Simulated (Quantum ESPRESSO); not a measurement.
**BP (F-43m): modes at Γ and the response to a field**

Which modes does BP (F-43m) have at the zone centre?

Main program and level: Quantum ESPRESSO 7.5; DFT LDA, scalar-relativistic, plane waves, GBRV ultrasoft pseudopotentials.

### Step 1. Starting point

The structure is cubic, space group F-43m (No. 216). Conventional cell: a = 4.538 Å, b = 4.538 Å, c = 4.538 Å, α = 90.00°, β = 90.00°, γ = 90.00°. Nearest to B lie 4 P at 1.97 Å. P has 4 B at 1.97 Å nearest. Farther neighbours are not listed.

Coordinates:

```
B P
1.0
    -2.26900    0.00000    2.26900
     0.00000    2.26900    2.26900
    -2.26900    2.26900    0.00000
B P
1 1
Direct
  0.00000 0.00000 0.00000
  0.25000 0.25000 0.25000
```

### Step 2. A first look

Before anything dear is run, a loose run with smearing shows whether this is a metal and how far the cell is from rest.

File probe.in:

```
&control
   calculation = 'scf'
   prefix = 'x'
   outdir = './tmp'
   pseudo_dir = './pseudo'
   tprnfor = .true.
   tstress = .true.
   verbosity = 'high'
/
&system
   ibrav = 2
   celldm(1) = 8.57557715
   nat = 2
   ntyp = 2
   ecutwfc = 50.0
   ecutrho = 400.0
   occupations = 'smearing'
   smearing = 'gaussian'
   degauss = 0.01
/
&electrons
   conv_thr = 1.0d-07
   mixing_beta = 0.7
   electron_maxstep = 100
/
ATOMIC_SPECIES
 B      10.8100  B.upf
 P      30.9738  P.upf
ATOMIC_POSITIONS crystal
 B      0.000000000   0.000000000   0.000000000
 P      0.250000000   0.250000000   0.250000000
K_POINTS automatic
 6 6 6 0 0 0
```

Started as:

```sh
$ OMP_NUM_THREADS=1 mpirun -n 4 pw.x -nk 4 -in probe.in > probe.out
```

The log of the run:

```text
[banners, grids, parts of the stress and lines that vanish by symmetry left out]
Program PWSCF v.7.5
     bravais-lattice index     =            2
     lattice parameter (alat)  =       8.5756  a.u.
[...]
kinetic-energy cutoff     =      50.0000  Ry
     charge density cutoff     =     400.0000  Ry
     scf convergence threshold =      1.0E-07
[...]
Exchange-correlation=  SLA  PZ   NOGX NOGC
                           (   1   1   0   0   0   0   0)
[...]
24 Sym. Ops. (no inversion) found
[...]
(     0          1          0      )
                  (     0          0          1      )
[...]
(  0.0000000  1.0000000  0.0000000 )
                  (  0.0000000  0.0000000  1.0000000 )
[...]
(     1          0         -1      )
                  (     0          0         -1      )
[...]
(  0.0000000  1.0000000  0.0000000 )
[...]
(    -1          0          1      )
                  (    -1          0          0      )
[...]
(  0.0000000  0.0000000  1.0000000 )
                  (  0.0000000 -1.0000000  0.0000000 )
[...]
number of k points=    16  Gaussian smearing, width (Ry)=  0.0100
[...]
End of self-consistent calculation
[...]
the Fermi energy is     9.6414 ev
!    total energy              =     -22.00843192 Ry
[...]
convergence has been achieved in   6 iterations
[...]
atom    1 type  1   force =     0.00000000   -0.00000000    0.00000000
     atom    2 type  2   force =     0.00000000    0.00000000   -0.00000000
[...]
Total force =     0.000000     Total SCF correction =     0.000000
[...]
total   stress  (Ry/bohr**3)                   (kbar)     P=      -48.20
[...]
XML data file, charge density, pseudopotentials, collected wavefunctions

   JOB DONE.
```

Run time: 1.8 s. Hardware: 4 MPI ranks of Arm Neoverse V1, shared host; 6.8 s of CPU time.

Numbers from this step:

```
volume per atom   : 11.68 Å³
pressure          : -4.82 GPa
gap on the k-mesh : 1.297 eV
```

A gap of 1.3 eV opens on this mesh, so the crystal is taken as an insulator; the start stands at -4.8 GPa.

### Step 3. Relaxation

The relaxation runs at a cutoff a fifth above that of the response, since stress converges more slowly with the basis than frequencies do. Forces and stress are brought to rest with tight thresholds.

File relax.in:

```
&control
   calculation = 'vc-relax'
   prefix = 'x'
   outdir = './tmp'
   pseudo_dir = './pseudo'
   tprnfor = .true.
   tstress = .true.
   forc_conv_thr = 2.0d-05
   etot_conv_thr = 1.0d-07
   nstep = 40
/
&system
   ibrav = 2
   celldm(1) = 8.57557715
   nat = 2
   ntyp = 2
   ecutwfc = 60
   ecutrho = 480.0
   occupations = 'fixed'
   nbnd = 6
/
&electrons
   conv_thr = 1.0d-11
   mixing_beta = 0.7
   electron_maxstep = 100
/
&ions
/
&cell
   press_conv_thr = 0.2
/
ATOMIC_SPECIES
 B      10.8100  B.upf
 P      30.9738  P.upf
ATOMIC_POSITIONS crystal
 B      0.000000000   0.000000000   0.000000000
 P      0.250000000   0.250000000   0.250000000
K_POINTS automatic
 10 10 10 0 0 0
```

Started as:

```sh
$ OMP_NUM_THREADS=1 mpirun -n 4 pw.x -nk 4 -in relax.in > relax.out
```

The log of the run:

```text
[banners, grids, parts of the stress and lines that vanish by symmetry left out]
[banner, memory and clock lines left out]
Program PWSCF v.7.5

[...]
kinetic-energy cutoff     =      60.0000  Ry
     charge density cutoff     =     480.0000  Ry
     scf convergence threshold =      1.0E-11
[...]
energy convergence thresh.=      1.0E-07
     force convergence thresh. =      2.0E-05
     press convergence thresh. =      2.0E-01
     Exchange-correlation=  SLA  PZ   NOGX NOGC
                           (   1   1   0   0   0   0   0)
[...]
24 Sym. Ops. (no inversion) found
[...]
number of k points=    47
[...]
End of self-consistent calculation
[...]
highest occupied, lowest unoccupied level (ev):     9.0129   10.1983
!    total energy              =     -22.00987923 Ry
[...]
convergence has been achieved in  16 iterations
[...]
atom    1 type  1   force =     0.00000000    0.00000000   -0.00000000
     atom    2 type  2   force =     0.00000000    0.00000000    0.00000000
     Total force =     0.000000     Total SCF correction =     0.000000
[...]
total   stress  (Ry/bohr**3)                   (kbar)     P=      -49.71
[...]
number of bfgs steps    =   0
[...]
CELL_PARAMETERS (alat=  8.57557715)
[...]
ATOMIC_POSITIONS (crystal)
B               -0.0000000000       -0.0000000000        0.0000000000
P                0.2500000000        0.2500000000        0.2500000000
[...]
New effective cutoffs (rho, wfc):  486.50   61.02
[...]
End of self-consistent calculation
[...]
highest occupied, lowest unoccupied level (ev):     9.3599   10.5156
!    total energy              =     -22.01066566 Ry
[...]
convergence has been achieved in   9 iterations
[...]
atom    1 type  1   force =    -0.00000000    0.00000000   -0.00000000
     atom    2 type  2   force =     0.00000000    0.00000000    0.00000000
     Total force =     0.000000     Total SCF correction =     0.000000
[...]
total   stress  (Ry/bohr**3)                   (kbar)     P=       -7.91
[...]
number of bfgs steps    =   1
[...]
CELL_PARAMETERS (alat=  8.57557715)
[...]
ATOMIC_POSITIONS (crystal)
B               -0.0000000000       -0.0000000000        0.0000000000
P                0.2500000000        0.2500000000        0.2500000000
[...]
New effective cutoffs (rho, wfc):  488.04   61.22
[...]
End of self-consistent calculation
[...]
highest occupied, lowest unoccupied level (ev):     9.4252   10.5754
!    total energy              =     -22.01068382 Ry
[...]
convergence has been achieved in  10 iterations
[...]
atom    1 type  1   force =    -0.00000000    0.00000000    0.00000000
     atom    2 type  2   force =     0.00000000   -0.00000000   -0.00000000
     Total force =     0.000000     Total SCF correction =     0.000000
[...]
total   stress  (Ry/bohr**3)                   (kbar)     P=        0.34
[...]
number of bfgs steps    =   2
[...]
CELL_PARAMETERS (alat=  8.57557715)
[...]
ATOMIC_POSITIONS (crystal)
B                0.0000000000        0.0000000000        0.0000000000
P                0.2500000000        0.2500000000        0.2500000000
[...]
New effective cutoffs (rho, wfc):  487.97   61.21
[...]
End of self-consistent calculation
[...]
highest occupied, lowest unoccupied level (ev):     9.4225   10.5729
!    total energy              =     -22.01068385 Ry
[...]
convergence has been achieved in   6 iterations
[...]
atom    1 type  1   force =    -0.00000000   -0.00000000    0.00000000
     atom    2 type  2   force =    -0.00000000   -0.00000000   -0.00000000
     Total force =     0.000000     Total SCF correction =     0.000000
[...]
total   stress  (Ry/bohr**3)                   (kbar)     P=       -0.00
[...]
bfgs converged in   4 scf cycles and   3 bfgs steps
[...]
End of BFGS Geometry Optimization
     Final enthalpy           =     -22.0106838548 Ry
     File ./tmp/x.bfgs deleted, as requested
[...]
CELL_PARAMETERS (alat=  8.57557715)
[...]
ATOMIC_POSITIONS (crystal)
B                0.0000000000        0.0000000000        0.0000000000
P                0.2500000000        0.2500000000        0.2500000000
[...]
Final scf calculation at the relaxed structure.
[...]
kinetic-energy cutoff     =      60.0000  Ry
     charge density cutoff     =     480.0000  Ry
     scf convergence threshold =      1.0E-13
[...]
press convergence thresh. =      2.0E-01
     Exchange-correlation=  SLA  PZ   NOGX NOGC
                           (   1   1   0   0   0   0   0)
[...]
24 Sym. Ops. (no inversion) found
[...]
number of k points=    47
[...]
c_bands:  1 eigenvalues not converged
     c_bands:  1 eigenvalues not converged
     c_bands:  1 eigenvalues not converged
[...]
End of self-consistent calculation
[...]
highest occupied, lowest unoccupied level (ev):     9.4225   10.5729
!    total energy              =     -22.01066322 Ry
[...]
convergence has been achieved in  12 iterations
[...]
atom    1 type  1   force =     0.00000000    0.00000000    0.00000000
     atom    2 type  2   force =     0.00000000   -0.00000000   -0.00000000
     Total force =     0.000000     Total SCF correction =     0.000000
[...]
total   stress  (Ry/bohr**3)                   (kbar)     P=       -0.02
[...]
XML data file, charge density, pseudopotentials, collected wavefunctions
```

Run time: 14 s. Hardware: 4 MPI ranks.

Step by step:

| step | energy less that of the first step (eV) | largest force (eV/Å) | pressure (GPa) | volume (Å³) |
| --- | --- | --- | --- | --- |
| 1 | 0.0000 | 0.0000 | -4.97 | 23.36 |
| 2 | -0.0107 | 0.0000 | -0.79 | 22.78 |
| 3 | -0.0109 | 0.0000 | 0.03 | 22.67 |
| 4 | -0.0109 | 0.0000 | 0.00 | 22.67 |
| 5 | -0.0107 | 0.0000 | 0.00 | 22.67 |

| conventional cell, symmetrised | before | after | change |
| --- | --- | --- | --- |
| a (Å) | 4.538 | 4.493 | -1.0 % |
| b (Å) | 4.538 | 4.493 | -1.0 % |
| c (Å) | 4.538 | 4.493 | -1.0 % |
| volume (Å³/atom) | 11.68 | 11.34 | -3.0 % |

The relaxed structure:

```xyz
2
Lattice="-2.2464 0.0000 2.2464 0.0000 2.2464 2.2464 -2.2464 2.2464 0.0000" Properties=species:S:1:pos:R:3 pbc="T T T"
B     0.0000    0.0000    0.0000
P    -1.1232    1.1232    1.1232
```

The last row of the table of steps is pw.x's closing run on a basis chosen anew for the final cell, so its energy can jump.

Read from the output:

```
volume per atom   : 11.34 Å³
pressure          : -0.002 GPa
gap on the k-mesh : 1.150 eV
```

The volume changes by -3.0 % from the cell with which this run began.

### Step 4. Ground state

Perturbation theory inherits every error of the wavefunctions, so the threshold is set near the limit of the arithmetic. With a gap, occupations are fixed, which also allows the response to an electric field.

File scf.in:

```
&control
   calculation = 'scf'
   prefix = 'x'
   outdir = './tmp'
   pseudo_dir = './pseudo'
   tprnfor = .true.
   tstress = .true.
/
&system
   ibrav = 2
   celldm(1) = 8.49025228
   nat = 2
   ntyp = 2
   ecutwfc = 50.0
   ecutrho = 400.0
   occupations = 'fixed'
   nbnd = 6
/
&electrons
   conv_thr = 1.0d-12
   mixing_beta = 0.7
   electron_maxstep = 100
/
ATOMIC_SPECIES
 B      10.8100  B.upf
 P      30.9738  P.upf
ATOMIC_POSITIONS crystal
 B      0.000000000   0.000000000   0.000000000
 P      0.250000000   0.250000000   0.250000000
K_POINTS automatic
 12 12 12 0 0 0
```

Started as:

```sh
$ OMP_NUM_THREADS=1 mpirun -n 4 pw.x -nk 4 -in scf.in > scf.out
```

The log of the run:

```text
[banners, grids, parts of the stress and lines that vanish by symmetry left out]
[banner, memory and clock lines left out]
Program PWSCF v.7.5

[...]
kinetic-energy cutoff     =      50.0000  Ry
     charge density cutoff     =     400.0000  Ry
     scf convergence threshold =      1.0E-12
[...]
Exchange-correlation=  SLA  PZ   NOGX NOGC
                           (   1   1   0   0   0   0   0)
[...]
24 Sym. Ops. (no inversion) found
[...]
number of k points=    72
[...]
End of self-consistent calculation
[...]
highest occupied, lowest unoccupied level (ev):     9.4227   10.5672
!    total energy              =     -22.01051145 Ry
[...]
convergence has been achieved in  15 iterations
[...]
atom    1 type  1   force =     0.00000000    0.00000000    0.00000000
     atom    2 type  2   force =    -0.00000000    0.00000000   -0.00000000
     Total force =     0.000000     Total SCF correction =     0.000000
[...]
total   stress  (Ry/bohr**3)                   (kbar)     P=        0.20
[...]
XML data file, charge density, pseudopotentials, collected wavefunctions
```

Run time: 4.9 s. Hardware: 4 MPI ranks.

This step gave:

```yaml
pressure: 0.02 GPa
gap_on_the_k_mesh: 1.144 eV
```

The cell stands at 0.02 GPa, close enough for phonons.

(Continued in part 2 of 4.)

[Host names and launcher messages were left out of these logs when they were recorded.]

[Logs are printed without paths, hosts, clocks, repeated set-up lines and the standing remarks that a program may print on its own settings, such as how far it seeks lower states.]

[Hosts, paths, dates, database ids (printed as entryN), source tags and the programs' standing remarks are cut or masked in the printed files.]
